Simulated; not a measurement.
**Structure search for V₃MoS₈**

These are results of an electronic-structure code, DFT PBE, scalar-relativistic, plane waves, PAW, not measurements. Settings: cutoff 420 eV, Γ-centred meshes spaced at most about 0.3 Å⁻¹, and about 0.25 Å⁻¹ or finer for metals (2π included), Gaussian smearing. Spin is collinear.

The zero of energy is the elements' standard structures at the same level; no fitted shifts are applied.

All energies are static (0 K, no zero-point motion). Larger cells and other orderings weren't all tried, so the list isn't exhaustive. The k mesh leaves some 4 meV/atom of noise in the energy of each metallic cell. No dispersion correction is applied, so the spacing and binding between layers, chains or molecules are poorly described (P-6m2, P3m1, R-3m), and this can change margins and order among such cells. No Hubbard U is applied to the 3d shell of V. The reference form of S is held partly by dispersion forces, which this level lacks. The magnetic state reached may not be the lowest.

Invented guesses were relaxed alike, and ends that match in structure, energy and magnetic state were merged. ΔE counts from the first row. Coordination counts S atoms around Mo and V (those within 1.25 times the shortest such distance or 1.15 times the sum of covalent radii). The ends were matched against large subsets of the Crystallography Open Database and the Materials Project, so a missing match doesn't prove that a structure is unreported.

| # | reached from | type and space group | atoms | Å³/atom | coordination | ΔE (meV/atom) | gap on mesh (eV) | moments | in databases | checks |
| --- | --- | --- | --- | --- | --- | --- | --- | --- | --- | --- |
| 1 | V and Mo ordered on 2H molybdenite sites | P-6m2 (No. 187) | 12 | 20.3 | V 6, Mo 6 | 0 | 0.00 | parallel, 0.8 μB | no match | no imaginary mode at Γ (other wave vectors untested) |
| 2 | V/Mo ordered on a cell of MoS2, changed on relaxing | P3m1 (No. 156) | 12 | 20.5 | V 6, Mo 6 | 0 | 0.00 | opposed, 0.8 μB | no match | - |
| 3 | V/Mo ordered on a cell of MoS2 | R-3m (No. 166) | 12 | 20.1 | V 6, Mo 6 | 82 | 0.00 | parallel, 0.3 μB | no match | - |

The first two are tied within the noise. The first: Space group P-6m2 (No. 187), hexagonal, a = 3.182 Å, c = 27.778 Å. V on a site of symmetry 3m is surrounded by 6 S at 2.36 Å; V on a site of symmetry -6m2 is surrounded by 6 S at 2.36 Å; Mo has 6 S at 2.41 Å; around S on its first site lie 3 V at 2.36 Å; S on its second site has 3 Mo at 2.41 Å; 2 more sites not described. Its energy over the elements is −0.89 eV/atom. A negative formation energy is needed for stability but isn't enough: competing phases decide. An observed structure of this formula, if there is one, may be missing.

```cif
data_structure
_symmetry_space_group_name_H-M 'P-6m2'
_symmetry_Int_Tables_number 187
_cell_length_a 3.1819
_cell_length_b 3.1819
_cell_length_c 27.7781
_cell_angle_alpha 90.000
_cell_angle_beta 90.000
_cell_angle_gamma 120.000
_cell_volume 243.56
loop_
_atom_site_label
_atom_site_type_symbol
_atom_site_symmetry_multiplicity
_atom_site_Wyckoff_symbol
_atom_site_fract_x
_atom_site_fract_y
_atom_site_fract_z
_atom_site_occupancy
V1 V 2 h 0.33333 0.66667 0.75337 1
V2 V 1 e 0.66667 0.33333 0.00000 1
Mo1 Mo 1 f 0.66667 0.33333 0.50000 1
S1 S 2 h 0.33333 0.66667 0.94644 1
S2 S 2 h 0.33333 0.66667 0.44373 1
S3 S 2 i 0.66667 0.33333 0.69979 1
S4 S 2 i 0.66667 0.33333 0.19310 1
```

The second: Space group P3m1 (No. 156), trigonal, a = 3.182 Å, c = 28.022 Å. V on its first site is surrounded by 6 S at 2.36 Å; around V on its second site lie 6 S at 2.36 Å; Mo has 6 S at 2.41 Å; around S on its first site lie 3 V at 2.36 Å; 8 more sites not described. Counting S atoms around Mo and V, the first and the second both have V 6, Mo 6. Shaken at random and relaxed again, row 1 came back. Shaken at random and relaxed again, row 2 came back. Cells without such a test can be saddle points.

```xyz
12
Lattice="3.1821 0.0000 0.0000 -1.5910 2.7557 0.0000 0.0000 0.0000 28.0218" Properties=species:S:1:pos:R:3 pbc="T T T"
V     0.0000    0.0000    6.8931
V     0.0000    0.0000   27.9814
V     0.0000    0.0000   21.1738
Mo    0.0000    0.0000   14.0064
S     0.0000    1.8372    1.4483
S     0.0000    1.8372   15.5695
S     1.5910    0.9186    5.4053
S     1.5910    0.9186   19.6848
S     1.5910    0.9186    8.3811
S     1.5910    0.9186   22.6602
S     0.0000    1.8372   26.4945
S     0.0000    1.8372   12.4434
```

Some structure types and database cells were kept out of the candidates from the start, so a known form may be missing.
